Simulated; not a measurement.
# B₆As (R-3m) at 2 levels of theory

One geometry, relaxed with PBE; plane waves with PAW potentials, scalar-relativistic. No spin polarisation. Gaps are the least over mesh and band path; pressure is positive in compression.

```
CELL_PARAMETERS angstrom
3.07673 1.77635 3.97353
-3.07673 1.77635 3.97353
0.00000 -3.55270 3.97353
ATOMIC_POSITIONS crystal
B 0.67526 0.98473 0.98473
B 0.98473 0.67526 0.98473
B 0.98473 0.98473 0.67526
B 0.27208 0.82211 0.82211
B 0.17789 0.72792 0.17789
B 0.17789 0.17789 0.72792
B 0.72792 0.17789 0.17789
B 0.82211 0.27208 0.82211
B 0.82211 0.82211 0.27208
B 0.01527 0.32474 0.01527
B 0.01527 0.01527 0.32474
B 0.32474 0.01527 0.01527
As 0.39910 0.39910 0.39910
As 0.60090 0.60090 0.60090
```

```csv
level,cutoff (eV),k mesh,gap (eV),pressure (GPa)
PBE,420,6×6×6,2.65,0.0
```

Q: What comes out on the same cell with r2SCAN?

A:
```json
{"level": "r2SCAN", "cutoff (eV)": "500", "k mesh": "6×6×6", "gap (eV)": "2.86", "pressure (GPa)": "-1.7"}
```

The cell was found from a proposed guess, not taken from experiment.

Time and hardware: 4 of the runs behind this (inputs of 14 atoms) needed 42 s to 1.7 min of wall time each, on one thread of Intel Xeon at 2.7 GHz. The hosts were shared, and the program was a development build.
